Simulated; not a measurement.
# ZnSnSb2: the cell at several levels of theory, part 2 of 2

The system is an ordered 8-atom cell of ZnSnSb2 on the zincblende lattice (I-42d), a generated structure that needn't be the ground state.

Plane waves.

## 3. r2SCAN: cell and atoms

Start: the result of step 2.

Contents of input.yaml:

```yaml
crystal:
  lattice:
    - [-3.1927235056, 3.1927235056, 6.4173907096]
    - [3.1927235056, -3.1927235056, 6.4173907096]
    - [3.1927235056, 3.1927235056, -6.4173907096]
  atoms:
    - { symbol: Zn, position: [0.0, 0.0, 0.0] }
    - { symbol: Sb, position: [0.375, 0.3488775741, 0.4738775741] }
    - { symbol: Zn, position: [0.75, 0.25, 0.5] }
    - { symbol: Sb, position: [0.0988775741, 0.625, -0.0261224259] }
    - { symbol: Sn, position: [0.5, 0.5, 0.0] }
    - { symbol: Sb, position: [0.875, 0.9011224259, 0.5261224259] }
    - { symbol: Sn, position: [0.25, 0.75, 0.5] }
    - { symbol: Sb, position: [0.6511224259, 0.125, 0.0261224259] }
kpoints:
  mp_grid: { grid: [6, 6, 6] }
hamiltonian:
  xc: r2scan
scf:
  occupations: { method: fermi_dirac, width: 0.02 }
relax:
  f_tol: 0.005
  cell: {}
```

Output:

```text
Engine: dft, x86_64-unknown-linux-gnu
Pseudopotentials: kind: paw
Pseudopotential: Zn, paw, valence charge 12, recommended cutoff 500 eV (meta_gga), Zn.paw
Pseudopotential: Sb, paw, valence charge 15, recommended cutoff 500 eV (meta_gga), Sb.paw
Pseudopotential: Sn, paw, valence charge 14, recommended cutoff 500 eV (meta_gga), Sn.paw
Functional definition: r2SCAN
  parameter k0 = 0.174
  parameter k1 = 0.065
  parameter a1 = 4.9479
  exchange = r2scan_x(k0 = k0, k1 = k1, a1 = a1)
  correlation = r2scan_c
Crystal: 8 atoms, lattice volume = 261.662 Å³
Basis set: ecut = 500 eV, 6611 PW (Γ), exchange–correlation on 240×240×240 points (64 copies of the dense FFT grid, shifted against one another)
Bands: 68, of which v1, the nominal top of the filled ones, is band 56 counted from 1 (55 counted from 0)
Symmetry: 8 space group operations
Space group: I-42d (ITA 122), of the structure as read, at distance tolerance 6.4e-5 Å
k-points: 30 of 216 (time reversal used)
Non-local potential: Zn, projectors of the file, l = 0: 2, l = 1: 2, l = 2: 3, l = 3: 1
Non-local potential: Sb, projectors of the file, l = 0: 2, l = 1: 2, l = 2: 2, l = 3: 2
Non-local potential: Sn, projectors of the file, l = 0: 2, l = 1: 2, l = 2: 2, l = 3: 2
PAW form: soft (Blöchl's): semilocal exchange-correlation on the pseudo side does not see the compensation charge
PAW frozen core: Zn, regenerated for the run's functional (the file was generated under x = pbe(κ = 0.804, μ = 0.2195149727645171), c = pbe(β = 0.06672455060314922))
PAW frozen core: Sb, regenerated for the run's functional (the file was generated under x = pbe(κ = 0.804, μ = 0.2195149727645171), c = pbe(β = 0.06672455060314922))
PAW frozen core: Sn, regenerated for the run's functional (the file was generated under x = pbe(κ = 0.804, μ = 0.2195149727645171), c = pbe(β = 0.06672455060314922))
PAW one-centre angular grid: Zn, 590 points (default); XC on 261 of its mesh's 2673 points in the sphere
PAW one-centre angular grid: Sb, 590 points (default); XC on 160 Gauss nodes
PAW one-centre angular grid: Sn, 590 points (default); XC on 249 of its mesh's 2787 points in the sphere
Initial density: superposition of atomic densities (neutral atoms: chi_scale 0, normalization atom), corrected by the library's trained network
Initial wavefunctions: pseudopotential atomic-orbital guess
Functional: x = r2scan, c = r2scan; τ floored in thin density (d = 2e-4 eV/Å³)
SCF iter   1: F=—  HF=-44725.957937 eV  |F-HF|=—  |Δ(HF+E_count)|=         —  Δρ=8.79e-3  dr2=1.09e-1  dr2_τ=1.12e-2  ethr=1.77e-3  ⟨swp⟩=8.0  Hψ=9713  notcnv=0
preconditioner: auto → Resta (q_TF=auto, 2.368 Å⁻¹)  ε∞=4.2  [insulator: Δε(μ)=0.357 eV  Ē_g=9.253 eV  σ=0.020 eV  W_gap=0.65  n_scr=60 (ndim 8)  ℏωp=16.6 eV  f_vac=0.101  D(μ)=0.32/eV (n_scr^D=0)  ε∞_Penn≈4.2]
SCF iter   2: F=—  HF=-44725.965266 eV  |F-HF|=—  |Δ(HF+E_count)|=   7.33e-3  Δρ=2.44e-3  dr2=7.54e-3  dr2_τ=4.02e-4  ethr=9.76e-5  ⟨swp⟩=2.9  Hψ=3396  notcnv=0  defer=120
SCF iter   3: F=—  HF=-44725.962238 eV  |F-HF|=—  |Δ(HF+E_count)|=   3.03e-3  Δρ=2.15e-3  dr2=5.68e-3  dr2_τ=6.00e-5  ethr=6.73e-6  ⟨swp⟩=2.0  Hψ=2900  notcnv=0  defer=30
automatic band count: iteration 3 solves 65 bands in place of 68: the levels show a gap, and the empty bands left out lie too high to hold charge; the band table lists the bands solved (type scf.n_extra_bands for more)
SCF iter   4: F=—  HF=-44725.962659 eV  |F-HF|=—  |Δ(HF+E_count)|=   4.21e-4  Δρ=7.86e-4  dr2=8.08e-4  dr2_τ=1.16e-5  ethr=5.08e-6  ⟨swp⟩=2.0  Hψ=2090  notcnv=0  defer=30
SCF iter   5: F=—  HF=-44725.963140 eV  |F-HF|=—  |Δ(HF+E_count)|=   4.81e-4  Δρ=1.82e-4  dr2=5.14e-5  dr2_τ=6.72e-7  ethr=7.21e-7  ⟨swp⟩=2.0  Hψ=2233  notcnv=0  defer=30
SCF iter   6: F=—  HF=-44725.962635 eV  |F-HF|=—  |Δ(HF+E_count)|=   5.05e-4  Δρ=3.78e-5  dr2=2.45e-6  dr2_τ=2.50e-8  ethr=4.59e-8  ⟨swp⟩=2.0  Hψ=2700  notcnv=0  defer=30
SCF iter   7: F=—  HF=-44725.962636 eV  |F-HF|=—  |Δ(HF+E_count)|=   1.09e-6  Δρ=6.68e-6  dr2=1.29e-7  dr2_τ=4.27e-9  ethr=2.19e-9  ⟨swp⟩=2.0  Hψ=2703  notcnv=0  defer=30
SCF iter   8: F=-44725.962636 eV  HF=-44725.962636 eV  |F-HF|=3.49e-9  |Δ(HF+E_count)|=   5.37e-8  Δρ=2.13e-6  dr2=1.07e-8  dr2_τ=2.68e-10  ethr=8.93e-11  ⟨swp⟩=5.0  Hψ=6779  notcnv=0
SCF 1 converged in 8 iterations: F = -44725.962636 eV  dr2 = 1.07e-8
relax step   1: F+E_penalty+E_count = -44725.96263599 eV  Δ(F+E_penalty+E_count) = +0.000e0 eV  max|allowed force component| = 5.866e-2 eV/Å  Δτ_max = 0.0000 Å  P = -1.588 GPa  Ω = 261.662 Å³  (8 SCF iters, dr2 threshold 1.00e-7 eV, accepted)
Crystal: 8 atoms, lattice volume = 246.312 Å³
Basis set: ecut = 500 eV, 6203 PW (Γ), exchange–correlation on 240×240×240 points (64 copies of the dense FFT grid, shifted against one another)
Initial density: handed on by an earlier stage of this run
Initial wavefunctions: those handed on with the density
iter 1 solved again at ethr=1.18e-5 eV; its pass at ethr=3.10e-3 eV (dr2=1.32e-2 eV) is discarded
SCF iter   1: F=—  HF=-44725.779425 eV  |F-HF|=—  |Δ(HF+E_count)|=         —  Δρ=1.94e-3  dr2=1.29e-2  dr2_τ=1.00e-1  ethr=1.18e-5  ⟨swp⟩=2.9  Hψ=10511  notcnv=0
automatic band count: iteration 1 solves 65 bands in place of 68: the levels show a gap, and the empty bands left out lie too high to hold charge; the band table lists the bands solved (type scf.n_extra_bands for more)
preconditioner: auto → Resta (q_TF=auto, 2.392 Å⁻¹)  ε∞=4.7  [insulator: Δε(μ)=0.223 eV  Ē_g=8.811 eV  σ=0.020 eV  W_gap=0.99  n_scr=60 (ndim 8)  ℏωp=17.1 eV  f_vac=0.071  D(μ)=0.01/eV (n_scr^D=0)  ε∞_Penn≈4.7]
SCF iter   2: F=—  HF=-44725.975938 eV  |F-HF|=—  |Δ(HF+E_count)|=   1.97e-1  Δρ=1.36e-3  dr2=5.26e-3  dr2_τ=4.37e-5  ethr=1.15e-5  ⟨swp⟩=4.9  Hψ=5322  notcnv=0
SCF iter   3: F=—  HF=-44725.977521 eV  |F-HF|=—  |Δ(HF+E_count)|=   1.58e-3  Δρ=5.31e-4  dr2=9.19e-4  dr2_τ=1.68e-5  ethr=4.69e-6  ⟨swp⟩=2.0  Hψ=2496  notcnv=0
SCF iter   4: F=—  HF=-44725.976800 eV  |F-HF|=—  |Δ(HF+E_count)|=   7.21e-4  Δρ=3.78e-4  dr2=3.15e-4  dr2_τ=2.76e-6  ethr=8.21e-7  ⟨swp⟩=2.0  Hψ=2793  notcnv=0
SCF iter   5: F=—  HF=-44725.977349 eV  |F-HF|=—  |Δ(HF+E_count)|=   5.48e-4  Δρ=1.75e-4  dr2=5.63e-5  dr2_τ=3.06e-7  ethr=2.81e-7  ⟨swp⟩=2.0  Hψ=2649  notcnv=0
SCF iter   6: F=—  HF=-44725.977350 eV  |F-HF|=—  |Δ(HF+E_count)|=   1.79e-6  Δρ=6.27e-5  dr2=1.02e-5  dr2_τ=1.33e-7  ethr=5.02e-8  ⟨swp⟩=2.0  Hψ=2324  notcnv=0
SCF iter   7: F=—  HF=-44725.977353 eV  |F-HF|=—  |Δ(HF+E_count)|=   2.08e-6  Δρ=2.66e-5  dr2=1.43e-6  dr2_τ=1.22e-8  ethr=9.07e-9  ⟨swp⟩=2.5  Hψ=2838  notcnv=0
SCF iter   8: F=-44725.977353 eV  HF=-44725.977353 eV  |F-HF|=1.74e-8  |Δ(HF+E_count)|=   5.89e-7  Δρ=7.79e-6  dr2=1.35e-7  dr2_τ=1.24e-9  ethr=7.14e-10  ⟨swp⟩=4.4  Hψ=6221  notcnv=0
SCF 2 converged in 8 iterations: F = -44725.977353 eV  dr2 = 1.35e-7
relax step   2: F+E_penalty+E_count = -44725.97735319 eV  Δ(F+E_penalty+E_count) = -1.472e-2 eV  max|allowed force component| = 2.182e-1 eV/Å  Δτ_max = 0.0226 Å  P = +1.357 GPa  Ω = 246.312 Å³  energy of the carried Pulay correction = +1.057e-3 eV  (8 SCF iters, dr2 threshold 8.00e-7 eV, accepted)
Crystal: 8 atoms, lattice volume = 252.754 Å³
Basis set: ecut = 500 eV, 6459 PW (Γ), exchange–correlation on 240×240×240 points (64 copies of the dense FFT grid, shifted against one another)
iter 1 solved again at ethr=2.70e-6 eV; its pass at ethr=3.10e-3 eV (dr2=3.02e-3 eV) is discarded
SCF iter   1: F=—  HF=-44725.932266 eV  |F-HF|=—  |Δ(HF+E_count)|=         —  Δρ=1.07e-3  dr2=2.81e-3  dr2_τ=4.85e-2  ethr=2.70e-6  ⟨swp⟩=3.2  Hψ=10367  notcnv=0
automatic band count: iteration 1 solves 65 bands in place of 68: the levels show a gap, and the empty bands left out lie too high to hold charge; the band table lists the bands solved (type scf.n_extra_bands for more)
preconditioner: auto → Resta (q_TF=auto, 2.382 Å⁻¹)  ε∞=4.8  [insulator: Δε(μ)=0.226 eV  Ē_g=8.656 eV  σ=0.020 eV  W_gap=0.99  n_scr=60 (ndim 8)  ℏωp=16.8 eV  f_vac=0.095  D(μ)=0.01/eV (n_scr^D=0)  ε∞_Penn≈4.8]
SCF iter   2: F=—  HF=-44726.010208 eV  |F-HF|=—  |Δ(HF+E_count)|=   7.79e-2  Δρ=8.49e-4  dr2=1.56e-3  dr2_τ=2.78e-5  ethr=2.50e-6  ⟨swp⟩=3.1  Hψ=4944  notcnv=0
SCF iter   3: F=—  HF=-44726.011009 eV  |F-HF|=—  |Δ(HF+E_count)|=   8.02e-4  Δρ=3.92e-4  dr2=3.83e-4  dr2_τ=3.26e-6  ethr=1.39e-6  ⟨swp⟩=2.0  Hψ=2100  notcnv=0
SCF iter   4: F=—  HF=-44726.010952 eV  |F-HF|=—  |Δ(HF+E_count)|=   5.71e-5  Δρ=2.48e-4  dr2=1.03e-4  dr2_τ=8.81e-7  ethr=3.42e-7  ⟨swp⟩=2.0  Hψ=2730  notcnv=0
SCF iter   5: F=—  HF=-44726.010894 eV  |F-HF|=—  |Δ(HF+E_count)|=   5.78e-5  Δρ=7.02e-5  dr2=1.22e-5  dr2_τ=8.97e-8  ethr=9.17e-8  ⟨swp⟩=2.0  Hψ=2664  notcnv=0
SCF iter   6: F=—  HF=-44726.010896 eV  |F-HF|=—  |Δ(HF+E_count)|=   1.11e-6  Δρ=2.43e-5  dr2=1.57e-6  dr2_τ=3.57e-8  ethr=1.09e-8  ⟨swp⟩=2.0  Hψ=2609  notcnv=0
SCF iter   7: F=-44726.010896 eV  HF=-44726.010896 eV  |F-HF|=2.95e-8  |Δ(HF+E_count)|=   4.40e-7  Δρ=1.17e-5  dr2=2.79e-7  dr2_τ=3.83e-9  ethr=7.14e-10  ⟨swp⟩=4.7  Hψ=6254  notcnv=0
SCF 3 converged in 7 iterations: F = -44726.010896 eV  dr2 = 2.79e-7
relax step   3: F+E_penalty+E_count = -44726.01089600 eV  Δ(F+E_penalty+E_count) = -3.354e-2 eV  max|allowed force component| = 2.359e-2 eV/Å  Δτ_max = 0.0242 Å  P = -0.079 GPa  Ω = 252.754 Å³  energy of the carried Pulay correction = +6.057e-4 eV  (7 SCF iters, dr2 threshold 8.00e-7 eV, accepted)
[... 11 lines left out ...]
relax step   4: F+E_penalty+E_count = -44726.01114936 eV  Δ(F+E_penalty+E_count) = -2.534e-4 eV  max|allowed force component| = 6.396e-4 eV/Å  Δτ_max = 0.0028 Å  P = -0.009 GPa  Ω = 252.447 Å³  energy of the carried Pulay correction = +6.270e-4 eV  (6 SCF iters, dr2 threshold 3.48e-8 eV, accepted)
Initial wavefunctions: pseudopotential atomic-orbital guess (no wavefunctions were taken with the density)
iter 1 solved again at ethr=5.15e-8 eV; its pass at ethr=3.10e-3 eV (dr2=5.77e-5 eV) is discarded
SCF iter   1: F=—  HF=-44726.009932 eV  |F-HF|=—  |Δ(HF+E_count)|=         —  Δρ=1.91e-5  dr2=2.61e-7  dr2_τ=4.42e-7  ethr=5.15e-8  ⟨swp⟩=4.0  Hψ=15400  notcnv=0
preconditioner: auto → Resta (q_TF=auto, 2.383 Å⁻¹)  ε∞=4.3  [insulator: Δε(μ)=0.175 eV  Ē_g=9.257 eV  σ=0.020 eV  W_gap=0.97  n_scr=60 (ndim 8)  ℏωp=16.9 eV  f_vac=0.090  D(μ)=0.02/eV (n_scr^D=0)  ε∞_Penn≈4.3]
SCF iter   2: F=—  HF=-44726.010606 eV  |F-HF|=—  |Δ(HF+E_count)|=   6.74e-4  Δρ=1.96e-5  dr2=4.57e-7  dr2_τ=1.15e-8  ethr=2.33e-10  ⟨swp⟩=2.7  Hψ=3745  notcnv=0
SCF iter   3: F=—  HF=-44726.010606 eV  |F-HF|=—  |Δ(HF+E_count)|=   1.23e-7  Δρ=2.94e-6  dr2=6.68e-9  dr2_τ=2.08e-9  ethr=2.33e-10  ⟨swp⟩=2.0  Hψ=2766  notcnv=0
SCF iter   4: F=—  HF=-44726.010606 eV  |F-HF|=—  |Δ(HF+E_count)|=   2.50e-8  Δρ=5.66e-7  dr2=4.61e-10  dr2_τ=1.56e-11  ethr=5.96e-12  ⟨swp⟩=2.1  Hψ=2831  notcnv=0
SCF iter   5: F=—  HF=-44726.010606 eV  |F-HF|=—  |Δ(HF+E_count)|=   2.78e-9  Δρ=2.54e-7  dr2=8.23e-11  dr2_τ=3.46e-12  ethr=1.00e-12  ⟨swp⟩=6.6  Hψ=8532  notcnv=0
SCF iter   6: F=-44726.010606 eV  HF=-44726.010606 eV  |F-HF|=1.46e-11  |Δ(HF+E_count)|=  1.75e-10  Δρ=5.34e-8  dr2=4.67e-12  dr2_τ=4.44e-13  ethr=1.00e-12  ⟨swp⟩=4.7  Hψ=6371  notcnv=0
SCF 5 converged in 6 iterations: F = -44726.010606 eV  dr2 = 4.67e-12
relax step   5: F+E_penalty+E_count = -44726.01060607 eV  Δ(F+E_penalty+E_count) = +5.433e-4 eV  max|allowed force component| = 6.480e-4 eV/Å  Δτ_max = 0.0000 Å  P = -0.012 GPa  Ω = 252.447 Å³  stress off target by 1.77e-2 GPa  SCF on the basis re-selected at this cell (its energy is not comparable with the rows above)  (6 SCF iters)
basis re-selected at this cell: Δ(F+E_penalty+E_count) = +5.433e-4 eV, ΔP = -0.003 GPa vs the last step (what re-selecting the basis moved, of the pressure what is left beyond the Pulay correction that the steps carried, after the strain that the cell walked since its last selection, with what the two solves' SCF thresholds leave and, on support functions, any second-order correction that the steps lacked; it is no measure of the basis error at this ecutwfc). This SCF's stress stands 1.77e-2 GPa from its target on what of the cell is left free (relax.cell.stress_tol is 5.00e-2 GPa) and its largest allowed force component is 6.48e-4 eV/Å (relax.f_tol is 5.00e-3 eV/Å): within both
SCF converged after 6 iterations
Free energy (F): -44726.010606 eV
Harris-Foulkes:  -44726.010606 eV  (|F-HF|=1.46e-11)
Internal energy: -44726.010565 eV  (E = F + TS)
E sigma→0 (E₀):  -44726.010586 eV
Entropy (-TS):   -0.000041 eV (-0.005 meV/atom)
Fermi energy:    7.481878 eV
--- Per-component energies (eV) ---
  E_band       = -1111.838407
  E_kinetic    = 1458.756945
  E_local      = -13470.433537  (includes V_loc(G=0)·N_el)
  E_nonlocal   = 2621.090105
  E_hartree    = 6269.084807
  E_xc         = -1503.628856
  E_vxc        = -723.699073  (∫ρ·V_xc dr)
  E_paw        = -30430.301593  (= ΣΔE_a)
  E_vpaw       = -3582.713696  (= ΣTr[D̂ρ^β])
  E_aug_tail   = -0.000119  (compensation charges beyond the density's cutoff)
  E_vtau       = 46.991508  (kinetic-family band-sum trace: ∫τ·v_τ [+ j·A + Jᵃ·Aᵃ] dr)
  E_ewald      = -9673.707867
  E_core_change = 3.129550  (= ΣΔE_core)
  E_smearing   = -0.000041  (= −TS)
  E_closure    = 0.000000  (closes the sum)
  Σ components = -44726.010606   (vs F -44726.010606, Δ=0.00e0)
--- Forces (eV/Å), atoms counted from 1 ---
  atom   1  Zn     0.00000000    -0.00000000     0.00000000
  atom   2  Sb    -0.00064797     0.00000000     0.00000000
  atom   3  Zn     0.00000000     0.00000000     0.00000000
  atom   4  Sb    -0.00000000    -0.00064797    -0.00000000
  atom   5  Sn     0.00000000     0.00000000    -0.00000000
  atom   6  Sb     0.00064797     0.00000000     0.00000000
  atom   7  Sn     0.00000000     0.00000000    -0.00000000
  atom   8  Sb    -0.00000000     0.00064797     0.00000000
  max |Σ_I F_I| component: 1.28e-17 eV/Å
--- Stress (GPa, compression-positive) ---
       -0.009244       0.000000       0.000000
        0.000000      -0.009244       0.000000
       -0.000000      -0.000000      -0.017692
  P = ⅓ Tr σ = -0.0121 GPa (-0.121 kbar)
--- Band table (eV; the first three rows and the last of 30) ---
  k-point 0: bands = ["-22.2229", "-22.2229", "-22.2201", "-22.2201", "-22.2125", "-22.2112", "-22.2112", "-22.2111", "-22.1311", "-22.1298", "-22.1287", "-22.1287", "-22.1157", "-22.1140", "-22.1108", "-22.1108", "-22.0923", "-22.0922", "-22.0922", "-22.0919", "-15.1194", "-15.1170", "-15.1170", "-15.1096", "-15.1022", "-15.1022", "-15.0812", "-15.0797", "-15.0786", "-15.0751", "-4.3064", "-2.1990", "-2.1795", "-2.1795", "-0.6639", "-0.0380", "-0.0380", "-0.0371", "0.0516", "0.0578", "0.0774", "0.1222", "0.2384", "0.2515", "0.2515", "0.6547", "2.1117", "4.0319", "4.0319", "4.0355", "4.0559", "4.9005", "4.9005", "7.3773", "7.3841", "7.3841", "7.5593", "8.3247", "8.6496", "9.9383", "9.9591", "9.9591", "11.4972", "11.5128", "11.5510", "11.5510", "12.2117", "12.2117"]
  k-point 1: bands = ["-22.2226", "-22.2226", "-22.2204", "-22.2204", "-22.2125", "-22.2114", "-22.2111", "-22.2110", "-22.1308", "-22.1297", "-22.1289", "-22.1289", "-22.1152", "-22.1137", "-22.1113", "-22.1112", "-22.0924", "-22.0922", "-22.0921", "-22.0919", "-15.1194", "-15.1172", "-15.1158", "-15.1093", "-15.1031", "-15.1028", "-15.0809", "-15.0797", "-15.0783", "-15.0753", "-4.1422", "-2.4261", "-2.3626", "-2.1959", "-0.4866", "-0.0947", "-0.0377", "-0.0354", "0.0622", "0.0631", "0.0760", "0.0806", "0.1350", "0.2432", "0.2792", "0.9214", "2.1654", "3.8106", "3.8756", "4.1815", "4.6632", "5.0121", "5.1598", "5.5366", "6.6980", "7.2688", "8.5588", "8.6368", "9.7180", "10.0387", "10.1277", "10.4664", "10.7789", "11.0007", "11.0793", "11.8395", "12.7288", "13.0168"]
  k-point 2: bands = ["-22.2221", "-22.2220", "-22.2210", "-22.2209", "-22.2123", "-22.2117", "-22.2109", "-22.2109", "-22.1302", "-22.1296", "-22.1293", "-22.1293", "-22.1141", "-22.1129", "-22.1122", "-22.1119", "-22.0924", "-22.0922", "-22.0919", "-22.0919", "-15.1192", "-15.1177", "-15.1131", "-15.1086", "-15.1055", "-15.1044", "-15.0804", "-15.0797", "-15.0776", "-15.0758", "-3.6948", "-2.8189", "-2.6430", "-2.3306", "-0.2161", "-0.1540", "-0.0339", "-0.0322", "0.0508", "0.0685", "0.0733", "0.0739", "0.0913", "0.1446", "0.3929", "0.9380", "2.1286", "3.6178", "3.6405", "4.7722", "5.0533", "5.1343", "5.5282", "5.7190", "6.0626", "6.9141", "8.5819", "8.6850", "9.5905", "9.8613", "10.5468", "10.7712", "10.8253", "11.1050", "11.8839", "12.0004", "12.6768", "13.0421"]
  k-point 29: bands = ["-22.2230", "-22.2230", "-22.2201", "-22.2201", "-22.2118", "-22.2118", "-22.2112", "-22.2112", "-22.1304", "-22.1304", "-22.1287", "-22.1287", "-22.1150", "-22.1150", "-22.1107", "-22.1107", "-22.0922", "-22.0922", "-22.0919", "-22.0919", "-15.1188", "-15.1188", "-15.1144", "-15.1144", "-15.1003", "-15.1003", "-15.0814", "-15.0814", "-15.0760", "-15.0760", "-3.5587", "-3.5587", "-2.1960", "-2.1960", "-0.2078", "-0.2078", "-0.0254", "-0.0254", "0.0321", "0.0321", "0.0926", "0.0926", "0.1978", "0.1978", "0.5416", "0.5416", "3.7576", "3.7576", "4.5109", "4.5109", "4.7278", "4.7278", "5.6166", "5.6166", "5.9845", "5.9845", "8.0803", "8.0803", "8.6693", "8.6693", "9.1612", "9.1612", "10.3575", "10.3575", "12.6527", "12.6527", "13.1337", "13.1337"]
--- Relaxed structure (4 steps of the walk, 4 accepted, 1 SCFs on fresh bases) ---
  F+E_penalty+E_count = -44726.01060607 eV   max|allowed force component| = 6.480e-4 eV/Å   (the final SCF, on the basis selected at the relaxed cell)
  cell:  # Å, volume = 252.4468 Å³
    - [-3.155908189826139, 3.155908189826139, 6.3366710477856785]
    - [3.155908189826139, -3.155908189826139, 6.3366710477856785]
    - [3.155908189826139, 3.155908189826139, -6.3366710477856785]
  atoms:
    - { symbol: Zn, position: [-5.942743862791872e-20, -7.640670680732392e-20, -1.3583414543524286e-19] }
    - { symbol: Sb, position: [0.375, 0.3490581760895792, 0.47405817608957923] }
    - { symbol: Zn, position: [0.75, 0.25, 0.5] }
    - { symbol: Sb, position: [0.0990581760895794, 0.6250000000000001, -0.025941823910420714] }
    - { symbol: Sn, position: [0.5, 0.5, -1.3583414543525111e-19] }
    - { symbol: Sb, position: [0.875, 0.9009418239104208, 0.5259418239104208] }
    - { symbol: Sn, position: [0.25, 0.75, 0.5] }
    - { symbol: Sb, position: [0.6509418239104207, 0.12499999999999994, 0.025941823910420714] }
```

Wall time 2.1 min (1 × GPU with 2 threads of an x86-64 CPU, shared host); peak host memory 1.4 GiB.

Step by step:

```
step  energy change (meV/atom)  largest force (eV/Å)  pressure (GPa)  volume (Å³/atom)
   1                       0.0                0.0587           -1.59            32.708
   2                      -1.8                0.2182            1.36            30.789
   3                      -6.0                0.0236           -0.08            31.594
   4                      -6.1                0.0006           -0.01            31.556
   5                      -6.0                0.0006           -0.01            31.556
```

Step 5 solves the same cell on a plane-wave basis chosen anew, so the energy can jump there without a move.

The table lists every geometry solved, with passes on a fresh basis, whose energies don't compare exactly with the rows above.

|  | before | after | change |
| --- | --- | --- | --- |
| a (Å) | 6.385 | 6.312 | -1.15 % |
| c (Å) | 12.835 | 12.673 | -1.26 % |
| volume (Å³/atom) | 32.708 | 31.556 | -3.52 % |
| shortest distance (Å) | 2.677 | 2.646 | -1.17 % |
| space group | I-42d | I-42d | same |

## 4. All levels compared

The summary covers parts 1 to 2.

| level | a (Å) | c (Å) | volume (Å³/atom) | space group | SCF geometries |
| --- | --- | --- | --- | --- | --- |
| PBE | 6.385 | 12.835 | 32.708 | I-42d | 6 |
| r2SCAN | 6.312 | 12.673 | 31.556 | I-42d | 5 |

The first relaxation changed the volume by +11.2 % from the start. r2SCAN gives the smallest cell and PBE the largest; they differ by 3.7 % in volume, a mean of 1.2 % in length.
